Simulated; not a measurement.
Level of theory: DFT PBE, scalar-relativistic, plane waves, PAW. Cutoff 420 eV, Γ-centred meshes of about 0.25 Å⁻¹ or finer for metals and 0.3 Å⁻¹ for insulators (2π included), Gaussian smearing. No spin polarisation.

These are static total energies at zero pressure.

Two forms of Na₃Re₂Te₂ were relaxed alike.

A.

Space group Cmmm (No. 65). a = 3.406 Å, b = 31.254 Å, c = 3.338 Å, α = 90.00°, β = 90.00°, γ = 90.00°
```
atom  site  symmetry       x       y       z
  Na    4i       m2m  0.5000  0.1956  0.0000
  Na    2a       mmm  0.0000  0.0000  0.0000
  Re    4i       m2m  0.5000  0.3855  0.0000
  Te    4j       m2m  0.5000  0.0761  0.5000
```

B.

Space group Cmmm (No. 65). a = 3.609 Å, b = 31.011 Å, c = 3.297 Å, α = 90.00°, β = 90.00°, γ = 90.00°
```csv
atom,site,symmetry,x,y,z
Na,4j,m2m,0.5000,0.0978,0.5000
Na,2a,mmm,0.0000,0.0000,0.0000
Re,4j,m2m,0.5000,0.2243,0.5000
Te,4i,m2m,0.0000,0.1712,0.0000
```

Task: Which is lower in energy, and by how much?

Result: B is lower, by 236 meV/atom. A has space group Cmmm (No. 65), 25.4 Å³/atom and no gap on its mesh; B has space group Cmmm (No. 65), 26.4 Å³/atom and no gap. Counting Na or Re atoms around Te (for each partner element, those within 1.25 times its shortest distance or 1.15 times the sum of covalent radii, where it is the nearest in units of that sum or under 1.3; a plus sign parts groups by distance over the sum of covalent radii), A has Te 4+4+2 and B has Te 8+2. The lower one is the more open, so pressure narrows the difference. Even the lower one lies +0.31 eV/atom against the reference forms of the elements (uncorrected), so neither is stable at this level. In A, around Na on a site of symmetry m2m lie 2 Re at 3.05 Å and 4 Na at 3.34–3.41 Å; Re has 4 Te at 2.67 Å, 2 Na at 3.05 Å, 4 Re at 3.34–3.41 Å and 1 Na at 3.58 Å; around Te lie 4 Re at 2.67 Å, 4 Te at 3.34–3.41 Å, 4 Na at 3.37 Å and 2 Na at 4.09 Å; 1 more site not described. In B, Na on a site of symmetry m2m has 2 Na at 3.30 Å, 4 Te at 3.34 Å, 2 Na at 3.61 Å, 4 Na at 3.90 Å and 1 Re at 3.92 Å; Re has 2 Re at 2.41 Å, 4 Te at 2.95 Å, 2 Re at 3.30 Å, 2 Re at 3.61 Å, 2 Te at 3.64 Å and 1 Na at 3.92 Å; Te is surrounded by 4 Re at 2.95 Å, 2 Te at 3.30 Å, 4 Na at 3.34 Å, 2 Te at 3.61 Å and 2 Re at 3.64 Å; 1 more site not described. Both come from trial cells of a structure search, whose lowest cell (C2/m, 23.0 Å³/atom) lies 135 meV/atom below the lower of the two.

Spin–orbit coupling, which can matter for Re and Te, is left out. Trial moments fell under 0.15 μB along the way in Cmmm; another start might hold them. Cells relaxed within their symmetry can be saddle points. Some types were kept out of the candidates beforehand, so the set may lack a known form.

Wall time of the runs with 7 atoms in the input, where recorded: PBE single point (2 runs), 2.3 to 2.4 min each; PBE cell relaxation (3 runs), 5.5 to 13 min each. They ran on one thread of Arm Neoverse V1. Launch command: `dft run input.yaml --threads 1 --pin off --max-ram 2560MiB --backend cpu --events-out ev --progress --plain --runs-dir out`. The times give a sense of scale, and aren't a controlled comparison. The hosts were shared with other jobs. The program was a development build.
